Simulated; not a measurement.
**Formation energy of ScPt3 (AuCu3-type structure)**

Computed with an electronic-structure code (plane waves, PAW, 420 eV cutoff): PBE, scalar-relativistic, no spin polarisation, Γ-centred 8×8×8 mesh, 0.05 eV Gaussian smearing. The datasets are the program's generated set soft_2.

The start was a prototype's sites filled with these elements; the Crystallography Open Database holds the compound in this structure.

It takes space group Pm-3m (No. 221, cubic). The conventional cell has a = 4.006 Å, b = 4.006 Å, c = 4.006 Å, α = 90.00°, β = 90.00°, γ = 90.00°. Sc (site symmetry m-3m) has 12 Pt at 2.83 Å as nearest neighbours. Pt (site symmetry 4/mmm) has 4 Sc at 2.83 Å and 8 Pt at 2.83 Å as nearest neighbours. (Shells end 15 % past the nearest neighbour.)

The elements were computed in their standard states with the same datasets, cutoff and functional. Total energies depend on the potentials used, so only differences within one code and one set of settings carry meaning.

Energy of the relaxed cell (4 atoms, smearing extrapolated to zero): -39709.009 eV. Elements, in eV/atom: Sc -2135.809, Pt -12523.011.

Q: What is the formation energy?

A: [-39709.009 − (1 × -2135.809 + 3 × -12523.011)] / 4 = -1.04 eV/atom, or -101 kJ per mole of atoms.

The value is for 0 K, without zero-point energy. A negative value shows stability against the elements alone, not against other compounds or structures.

The calculation's cell holds 65 valence electrons, an odd number. Without magnetic order each band takes two, so one stays part-filled and the crystal must be a metal. (Only strong correlation, outside this picture, could make a Mott insulator of it.)

These numbers lack spin–orbit coupling. The relaxed cell is 4 % larger in volume than the cell of this structure in the Crystallography Open Database (15.45 Å³/atom, 1967).

Time and hardware: the PBE single point behind this (4 atoms in its input) took 22 s of wall time on 2 threads of Arm Neoverse V1, with a peak memory of 0.45 GiB. The command was `dft run input.yaml --threads 2 --pin off --max-ram 2662MiB --backend cpu --events-out ev --progress --plain --runs-dir out`. The host was shared, and the program was a development build.
